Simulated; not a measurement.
From a trial cell to the properties of ScPt3 (AuCu3-type structure)

**The experiment.** The Crystallography Open Database holds a cell as deposited of cubic ScPt3 (space group Pm-3m), temperature not stated (1967): a = 3.954 Å, 15.45 Å³/atom.

Method: PBE, scalar-relativistic; no spin polarisation; PAW, 420 eV, 8×8×8 k-mesh, Gaussian smearing of 0.05 eV. The datasets are the program's generated set soft_2.

The start was a prototype's sites filled with these elements; the Crystallography Open Database holds the compound in this structure.

The first cell, 1 % over the database's volume:

```
Sc Pt
1.0
     3.96713    0.00000    0.00000
     0.00000    3.96713    0.00000
     0.00000    0.00000    3.96713
Sc Pt
1 3
Direct
  0.00000 0.00000 0.00000
  0.00000 0.50000 0.50000
  0.50000 0.50000 0.00000
  0.50000 0.00000 0.50000
```

The first steps of the search for zero pressure:

| run | level | k-mesh | kind | V (Å³/atom) | P (GPa) | gap on the mesh (eV) |
| --- | --- | --- | --- | --- | --- | --- |
| 1 | PBE | 8×8×8 | fixed cell | 15.61 | 6.2 | metal |

(1) At which volume does PBE reach zero pressure?

Answer:

(1) 16.08 Å³/atom, about 3.0 % over the start.

The steps that followed:

| run | level | k-mesh | kind | V (Å³/atom) | P (GPa) | E − E(final) (meV/atom) | gap on the mesh (eV) |
| --- | --- | --- | --- | --- | --- | --- | --- |
| 2 | PBE | 8×8×8 | fixed cell | 16.26 | -2.1 | 1.2 | metal |
| 3 | PBE | 8×8×8 | fixed cell | 16.08 | 0.0 | 0.0 | metal |

Cell and atoms are those of this level's equilibrium.

The final structure (symmetry read at 0.01 Å). It takes space group Pm-3m (No. 221, cubic). The conventional cell has a = 4.006 Å, b = 4.006 Å, c = 4.006 Å, α = 90.00°, β = 90.00°, γ = 90.00°. Sc (site symmetry m-3m) is surrounded by 12 Pt at 2.83 Å. Pt (site symmetry 4/mmm) is surrounded by 4 Sc at 2.83 Å and 8 Pt at 2.83 Å. (Neighbours are counted to 15 % beyond the shortest distance.)

```tsv
atom	site	symmetry	x	y	z
Sc	1a	m-3m	0.0000	0.0000	0.0000
Pt	3c	4/mm.m	0.0000	0.5000	0.5000
```

- At the final geometry the gap, band path included, is zero (metallic).
- The equation of state gives B0 = 195 GPa and B0′ = 4.8.
- Against the elements' standard states, run alike and uncorrected, the formation energy is -1.04 eV/atom.

**What lies behind the numbers.**

The calculation's cell holds 65 valence electrons, an odd number. Without magnetic order each band takes two, so one stays part-filled and the crystal must be a metal. (Only strong correlation, outside this picture, could make a Mott insulator of it.)

**Comparison.** The computed cell (4.006 Å, 16.08 Å³/atom) differs from the database's by +4.0 % in volume, about +1.3 % in length. PBE usually overestimates volumes by a few per cent. Spin–orbit coupling, left out, also moves the volume of such heavy elements' compounds.

No spin–orbit coupling, a notable omission for heavy elements.

Cost: 11 of the runs behind this (PBE single point; inputs of 4 atoms) took 2.1 to 22 s of wall time each (median 2.1 s), on 2 threads of Arm Neoverse V1. Launch command: `dft run input.yaml --threads 2 --pin off --max-ram 2662MiB --backend cpu --events-out ev --progress --plain --runs-dir out`. The hosts were shared, so the times are rough. The program was a development build.
